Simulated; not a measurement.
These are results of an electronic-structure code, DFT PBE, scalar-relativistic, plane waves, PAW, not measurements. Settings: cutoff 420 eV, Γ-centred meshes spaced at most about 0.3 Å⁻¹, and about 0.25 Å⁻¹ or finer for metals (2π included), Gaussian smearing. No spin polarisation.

All energies are static (0 K, no zero-point motion).

Problem. Order these relaxed structures of Sc2TiN3 by energy, lowest first, with the energy over the lowest of them.
A.

Space group C2/m (No. 12). a = 5.396 Å, b = 9.344 Å, c = 5.409 Å, α = 90.00°, β = 109.41°, γ = 90.00°
```json
{"atom": "Sc", "site": "2c", "symmetry": "2/m", "x": "0.0000", "y": "0.0000", "z": "0.5000"}
{"atom": "Sc", "site": "4h", "symmetry": "2", "x": "0.5000", "y": "0.1665", "z": "0.5000"}
{"atom": "Sc", "site": "2b", "symmetry": "2/m", "x": "0.5000", "y": "0.0000", "z": "0.0000"}
{"atom": "Ti", "site": "4g", "symmetry": "2", "x": "0.5000", "y": "0.6663", "z": "0.0000"}
{"atom": "N", "site": "8j", "symmetry": "1", "x": "0.2492", "y": "0.8295", "z": "0.7600"}
{"atom": "N", "site": "4i", "symmetry": "m", "x": "0.7615", "y": "0.0000", "z": "0.7607"}
```

B.

Space group I4/mmm (No. 139). a = 3.128 Å, b = 3.128 Å, c = 13.200 Å, α = 90.00°, β = 90.00°, γ = 90.00°
| atom | site | symmetry | x | y | z |
| --- | --- | --- | --- | --- | --- |
| Sc | 4e | 4mm | 0.5000 | 0.5000 | 0.1646 |
| Ti | 2a | 4/mmm | 0.0000 | 0.0000 | 0.0000 |
| N | 2b | 4/mmm | 0.5000 | 0.5000 | 0.0000 |
| N | 4e | 4mm | 0.5000 | 0.5000 | 0.3388 |

Solution. A (0 meV/atom), B (17 meV/atom). Counting N atoms around Sc and Ti (those within 1.25 times the shortest such distance or 1.15 times the sum of covalent radii, 1.27 where that leaves under three): A has Sc 6, Ti 6; B has Sc 6, Ti 6. Both come from invented guesses.

For metals, differences of a few meV/atom aren't resolved. A magnetic state wasn't ruled out in cells without spin, among them I4/mmm. Cells relaxed within their symmetry can be saddle points. Some structure types and database cells were kept out of the candidates from the start, so a known form may be missing.
